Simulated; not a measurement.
Method: DFT PBE, scalar-relativistic, plane waves, PAW. Several structures of SnGe₂P₂ were relaxed, and the powder pattern of one of them was computed from 10° to 70° in 2θ (λ = 1.5406 Å; lines under 1 % are left out).

Cu Kα1 powder pattern (kinematic, no thermal factors).
| 2θ (°) | relative intensity |
| --- | --- |
| 12.39 | 2 |
| 27.16 | 100 |
| 34.93 | 74 |
| 37.77 | 13 |
| 42.36 | 54 |
| 45.29 | 15 |
| 51.05 | 17 |
| 56.02 | 18 |
| 57.28 | 11 |
| 58.03 | 22 |
| 63.74 | 5 |
| 65.29 | 2 |
| 68.43 | 14 |

Question: Which structure gives it?
A.

```
Sn Ge P
1.0
    -2.12424    2.12424    6.11907
     2.12424   -2.12424    6.11907
     2.12424    2.12424   -6.11907
Sn Ge P
1 2 2
Direct
  0.00000 0.00000 0.00000
  0.75000 0.25000 0.50000
  0.25000 0.75000 0.50000
  0.36637 0.36637 0.00000
  0.63363 0.63363 0.00000
```

B.

```
Sn Ge P
1.0
     5.24722    0.00000    0.00000
     0.00000    5.24722    0.00000
     0.00000    0.00000    9.00479
Sn Ge P
2 4 4
Cartesian
  0.0000 2.6236 0.0000
  2.6236 0.0000 4.5024
  0.0000 2.6236 4.5024
  2.6236 0.0000 0.0000
  0.0000 0.0000 0.0000
  0.0000 0.0000 4.5024
  0.0000 0.0000 2.2512
  0.0000 0.0000 6.7536
  2.6236 2.6236 2.2512
  2.6236 2.6236 6.7536
```

C.

```
Sn Ge P
1.0
     4.26435    0.00000    0.00000
    -2.13218    3.69304    0.00000
     0.00000    0.00000    7.13985
Sn Ge P
1 2 2
Direct
  0.00000 0.00000 0.00000
  0.33333 0.66667 0.63564
  0.66667 0.33333 0.36436
  0.33333 0.66667 0.24517
  0.66667 0.33333 0.75483
```

D.

```
Sn Ge P
1.0
     3.24194    0.00000    0.00000
     0.00000    3.24194    0.00000
     0.00000    0.00000   11.12799
Sn Ge P
1 2 2
Direct
  0.50000 0.50000 0.00000
  0.00000 0.00000 0.36268
  0.00000 0.00000 0.63733
  0.00000 0.00000 0.85127
  0.00000 0.00000 0.14873
```

Answer: C. Its strongest line, at 2θ = 27.16°, has d = λ/(2 sin θ) = 3.280 Å and is the (1 0 1) reflection of the conventional P-3m1 cell with a = 4.264 Å, c = 7.140 Å. The others have their strongest lines at 33.2° (A); 34.1° (B); 42.8° (D).

The cells needn't be stable.
